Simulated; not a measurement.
How far is PAW off for CuH?

```
Cu H
1.0
     2.86118    0.00000    0.00000
    -1.43059    2.47785    0.00000
     0.00000    0.00000    4.57396
Cu H
2 2
Direct
  0.33333 0.66667 0.99761
  0.66667 0.33333 0.49761
  0.33333 0.66667 0.37839
  0.66667 0.33333 0.87839
```

Atom numbers follow the list: Cu1, Cu2, H3, H4.

The structure comes from a relaxation in the same program, started in the wurtzite type, and has space group P6_3mc. Whether it is a known phase or the ground state wasn't checked.

All numbers are computed: DFT, PBE, PAW with the program's default frozen-core files, scalar-relativistic; DFT, PBE, all-electron PAW with datasets made for the crystal, scalar-relativistic; DFT, PBE, all-electron LAPW, scalar-relativistic.

For PAW: a Γ-centred 12×12×7 k mesh, Fermi–Dirac smearing of 0.05 eV, cutoff 420 eV, no spin polarisation. The crystal-made all-electron datasets (AE datasets) take a cutoff of 400 eV at this cell. LAPW targets a basis error of 0.5 meV/atom. The runs share mesh, smearing and spin set-up. Plane-wave (PAW) pressures include the program's estimate of the Pulay term.

Stress and pressure are positive in compression.

Levels count from the top of the valence band.

```tsv
quantity	PAW	AE datasets	LAPW
pressure (GPa)	0.00	0.05	0.05
band gap (eV)	0.584	0.584	0.583
highest filled level at Γ (eV)	-2.447	-2.444	-2.444
lowest empty level at Γ (eV)	0.584	0.584	0.583
highest filled level at H (eV)	-0.634	-0.633	-0.633
lowest empty level at H (eV)	2.745	2.745	2.745
highest filled level at A (eV)	-2.608	-2.606	-2.606
lowest empty level at A (eV)	6.266	6.264	6.263
field gradient Vzz at Cu1 (10²¹ V/m²)	0.39	0.42	–
```

PAW's pressure differs from the LAPW value by -0.05 GPa.

Run times: 3 timed runs behind this (inputs of 4 atoms) took 37 to 67 s of wall time each, on one thread (processor not recorded). The program was a development build.
